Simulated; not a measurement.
# AlN: a single-point run

Wanted: a converged single-point run for AlN, and a check of what comes out. The structure is shown as the input types it.

Computed with an electronic-structure code (density functional or hybrid calculation with the settings of its input, plane waves (as first typed), unless a step's input says otherwise).

2 further runs of the same task are left out: 2 that didn't finish.

### Step 1. The structure to begin with

It takes space group F-43m (No. 216, cubic). The conventional cell has a = 4.370 Å, b = 4.370 Å, c = 4.370 Å, α = 90.00°, β = 90.00°, γ = 90.00°. Al (site symmetry -43m) has 4 N at 1.89 Å as nearest neighbours. Around N (site symmetry -43m) lie 4 Al at 1.89 Å.

Coordinates:

```
Al N
1.0
     0.00000    2.18488    2.18488
     2.18488    0.00000    2.18488
     2.18488    2.18488    0.00000
Al N
1 1
Direct
  0.00000 0.00000 0.00000
  0.25000 0.25000 0.25000
```

### Step 2. Running it

Contents of input.yaml:

```yaml
crystal:
  lattice:
    - [0.0, 2.1848764127, 2.1848764127]
    - [2.1848764127, 0.0, 2.1848764127]
    - [2.1848764127, 2.1848764127, 0.0]
  atoms:
    - { symbol: Al, position: [0.0, 0.0, 0.0] }
    - { symbol: "N", position: [0.25, 0.25, 0.25] }
kpoints:
  mp_grid: { grid: [8, 8, 8] }
hamiltonian:
  xc: r2scan
scf:
  occupations: { method: fixed }
  n_extra_bands: 4
  convergence: { dr2_threshold: 1.0 }
  max_iter: 54
output:
  forces: true
  stress: true
  eigenvalues: true
```

On the command line:

```bash
dft run input.yaml --threads 4 --pin off --max-ram 3686MiB --backend cpu --events-out ev --progress --plain --runs-dir out
```

Q: Will this input give a usable result? If not, why, and what should change?

The run converged and reported no error, with warnings (force scf threshold loose, stress scf threshold loose). Its log warns: «scf.convergence.dr2_threshold = 1e0 eV is looser than this run's default, which is 1e-7 eV or tighter. The error in the forces grows as the threshold's square root ...»

The threshold asked is loose, but the program put off the close and ended at dr2 = 9.8e-8, so little accuracy was lost here.

Run again and compare: delete scf.convergence.dr2_threshold (the default then holds).

Time and hardware: of two timed runs behind this (inputs of 2 atoms), the shorter took 0.81 s of wall time and the longer 0.89 s, on 4 threads (processor not recorded). Of these: r2SCAN single point, 0.89 s. The program was a development build.
